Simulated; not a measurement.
Method: DFT PBE, scalar-relativistic, plane waves, PAW. Settings: cutoff 420 eV, Γ-centred meshes spaced at most about 0.3 Å⁻¹, and about 0.25 Å⁻¹ or finer for metals (2π included), Gaussian smearing. No spin polarisation.

Each guess is relaxed in cell and atoms at zero pressure, on a coarse mesh first where it starts far from rest and then on a converged one. The steps can't lower the symmetry of the start, but it can rise. Energies are static (0 K, no zero-point motion).

Two unrelaxed guesses for C4N:

Guess 1.

```cif
data_structure
_symmetry_space_group_name_H-M 'I-43m'
_symmetry_Int_Tables_number 217
_cell_length_a 5.2830
_cell_length_b 5.2830
_cell_length_c 5.2830
_cell_angle_alpha 90.000
_cell_angle_beta 90.000
_cell_angle_gamma 90.000
_cell_volume 147.45
loop_
_atom_site_label
_atom_site_type_symbol
_atom_site_symmetry_multiplicity
_atom_site_Wyckoff_symbol
_atom_site_fract_x
_atom_site_fract_y
_atom_site_fract_z
_atom_site_occupancy
C1 C 8 c 0.32875 0.67125 0.32875 1
N1 N 2 a 0.00000 0.00000 0.00000 1
```

Guess 2.

```cif
data_structure
_symmetry_space_group_name_H-M 'Cmmm'
_symmetry_Int_Tables_number 65
_cell_length_a 6.0394
_cell_length_b 7.2427
_cell_length_c 2.7517
_cell_angle_alpha 90.000
_cell_angle_beta 90.000
_cell_angle_gamma 90.000
_cell_volume 120.36
loop_
_atom_site_label
_atom_site_type_symbol
_atom_site_symmetry_multiplicity
_atom_site_Wyckoff_symbol
_atom_site_fract_x
_atom_site_fract_y
_atom_site_fract_z
_atom_site_occupancy
C1 C 4 j 0.50000 0.76726 0.50000 1
C2 C 4 g 0.28356 0.00000 0.00000 1
N1 N 2 c 0.50000 0.00000 0.50000 1
```

**Question.** Do they relax into the same structure? If not, which is lower?

**Answer.** No. Guess 2 ends lower, by 1.15 eV/atom. Guess 1: I-43m at 14.7 Å³/atom → I-43m at 7.6 Å³/atom; Guess 2: Cmmm at 12.0 Å³/atom → Cmmm at 10.6 Å³/atom. Counting C atoms around N (those within 1.25 times the shortest such distance or 1.15 times the sum of covalent radii), the end of guess 1 has N 4 and the end of guess 2 has N 2. The end of guess 2 holds C–C pairs (shortest 1.41 Å); in the end of guess 1 the shortest C–C distance is 2.21 Å. End of guess 1. Conventional cell: a = 4.232 Å. Around C lies 1 N at 1.45 Å; N has 4 C at 1.45 Å. End of guess 2. Conventional cell: a = 4.761 Å, b = 8.737 Å, c = 2.556 Å. Around C on a site of symmetry m2m lie 1 C at 1.41 Å and 4 C at 1.84 Å; around C on a site of symmetry 2mm lie 1 N at 1.25 Å and 4 C at 1.84 Å; around N lie 2 C at 1.25 Å.

Ends held by symmetry can be saddle points. Neither end is the lowest form computed: that has space group C2/m (No. 12) and lies 1.41 eV/atom below the better end. Even the lowest of the cells shown lies +2.28 eV/atom against the elements. Weakly bound directions are ill-defined at this level, which has no dispersion term (Cmmm, I-43m), and this can change margins and order among such cells. In Cmmm, I-43m an odd number of electrons in the primitive cell allows no gap without spin; a larger cell or a magnetic state could open one. Some types were kept out of the candidates beforehand, so the set may lack a known form.
